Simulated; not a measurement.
Elements on the sites of an ideal zinc blende lattice, at a guessed lattice constant:

```
CELL_PARAMETERS angstrom
-5.40400 5.40400 0.00000
-5.40400 0.00000 5.40400
0.00000 5.40400 5.40400
ATOMIC_POSITIONS crystal
Al 0.00000 0.00000 0.00000
Al 0.50000 0.00000 0.00000
Al 0.00000 0.50000 0.00000
Al 0.50000 0.00000 0.50000
Al 0.00000 0.50000 0.50000
Al 0.50000 0.50000 0.50000
P 0.87500 0.87500 0.37500
P 0.37500 0.87500 0.37500
P 0.87500 0.37500 0.37500
P 0.87500 0.87500 0.87500
P 0.37500 0.37500 0.37500
P 0.37500 0.87500 0.87500
P 0.87500 0.37500 0.87500
P 0.37500 0.37500 0.87500
Tl 0.00000 0.00000 0.50000
Tl 0.50000 0.50000 0.00000
```

Cell and atoms were relaxed without symmetry on coarser meshes and computed once more. The calculation used an electronic-structure code, DFT PBE, scalar-relativistic, plane waves, PAW.

Cutoff 420 eV; k points 4×4×4 on the computed 16-atom cell (Γ-centred); Gaussian smearing, width 0.02 eV; no spin polarisation.

The relaxation ran on 2×2×2 (shifted) k points with a smearing of 0.1 eV, from sites shaken by 0.02 Å.

**Question.** What does the relaxation give?

**Answer.** A volume of 22.43 Å³/atom and a gap on the mesh of 0.99 eV. It lies 0.40 eV/atom below the elements' standard states (static lattices, no corrections for gases). The atoms leave their sites by 0.10 Å (root mean square) and 0.18 Å at most, and the cell stretches by up to 0.8 % at fixed volume.

```
Al P Tl
1.0
    -5.61748    5.61777   -0.04616
    -5.61695   -0.04563    5.61721
     0.04585    5.61746    5.61743
Al P Tl
6 8 2
Direct
  0.00094 0.00085 0.99943
  0.50116 0.99844 0.00237
  0.99944 0.50110 0.00193
  0.49905 0.00100 0.50214
  0.00161 0.49847 0.50250
  0.50150 0.50089 0.49903
  0.86576 0.86506 0.36625
  0.39535 0.86820 0.36946
  0.86890 0.39500 0.36937
  0.86869 0.86828 0.89537
  0.36896 0.36833 0.39530
  0.36854 0.89493 0.86936
  0.89546 0.36811 0.86964
  0.36598 0.36506 0.86597
  0.99852 0.99904 0.49856
  0.49884 0.49876 0.99843
```

The final mesh leaves forces up to 0.09 eV/Å and stresses up to 0.5 GPa: the relaxation ran on a coarser mesh, so the cell's shape, its bonds and its energy belong partly to that mesh.

Spin-orbit coupling is left out, which matters for the bands of heavy elements.

Cost: 2 runs of about 2.5 core-minutes in all (earlier runs that led there not counted), on Arm Neoverse V2 (shared hosts).